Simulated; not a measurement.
Level of theory: DFT PBE, scalar-relativistic, plane waves, PAW. Settings: cutoff 420 eV, Γ-centred meshes spaced at most about 0.3 Å⁻¹, and about 0.25 Å⁻¹ or finer for metals (2π included), Gaussian smearing. No spin polarisation.

Each guess is relaxed in cell and atoms at zero pressure, on a coarse mesh first where it starts far from rest and then on a converged one. The steps can't lower the symmetry of the start, but it can rise. Energies are static (0 K, no zero-point motion).

Two unrelaxed guesses for SiPd₃Pt:

A.

```yaml
crystal:
  lattice:
    - [3.99931, 0.00000, 0.00000]
    - [0.00000, 3.99931, 0.00000]
    - [0.00000, 0.00000, 3.99931]
  atoms:
    - { symbol: Si, position: [0.50000, 0.50000, 0.50000] }
    - { symbol: Pd, position: [0.00000, 0.50000, 0.50000] }
    - { symbol: Pd, position: [0.50000, 0.00000, 0.50000] }
    - { symbol: Pd, position: [0.50000, 0.50000, 0.00000] }
    - { symbol: Pt, position: [0.00000, 0.00000, 0.00000] }
```

B.

```yaml
crystal:
  lattice:
    - [4.20878, 0.00000, 0.00000]
    - [0.00000, 4.20878, 0.00000]
    - [0.00000, 0.00000, 4.20878]
  atoms:
    - { symbol: Si, position: [0.00000, 0.00000, 0.00000] }
    - { symbol: Pd, position: [0.00000, 0.50000, 0.50000] }
    - { symbol: Pd, position: [0.50000, 0.00000, 0.50000] }
    - { symbol: Pd, position: [0.50000, 0.50000, 0.00000] }
    - { symbol: Pt, position: [0.50000, 0.50000, 0.50000] }
```

Task: Do they relax into the same structure? If not, which is lower?

Result: No. A ends lower, by 0.98 eV/atom. A: Pm-3m at 12.8 Å³/atom → Pm-3m (antiperovskite type) at 17.6 Å³/atom; B: Pm-3m at 14.9 Å³/atom → Pm-3m (antiperovskite type) at 23.0 Å³/atom. Counting Pd or Pt atoms around Si (for each partner element, those within 1.25 times its shortest distance or 1.15 times the sum of covalent radii, where it is the nearest in units of that sum or under 1.3; the shortest distance is added where it exceeds 1.18 times the sum of covalent radii), the end of A has Si 6 and the end of B has Si 12 from 3.4 Å. End of A. Conventional cell: a = 4.447 Å. Around Si lie 6 Pd at 2.22 Å; Pd is surrounded by 2 Si at 2.22 Å, 4 Pt at 3.14 Å and 8 Pd at 3.14 Å; Pt is surrounded by 12 Pd at 3.14 Å. End of B. Conventional cell: a = 4.859 Å. Si is surrounded by 12 Pd at 3.44 Å; Pd is surrounded by 2 Pt at 2.43 Å, 4 Si at 3.44 Å and 8 Pd at 3.44 Å; Pt has 6 Pd at 2.43 Å.

Ends held by symmetry can be saddle points. Even the lowest of the cells shown lies +0.23 eV/atom against the elements. Spin–orbit coupling, which can matter for Pt, is left out. Some types were kept out of the candidates beforehand, so the set may lack a known form.
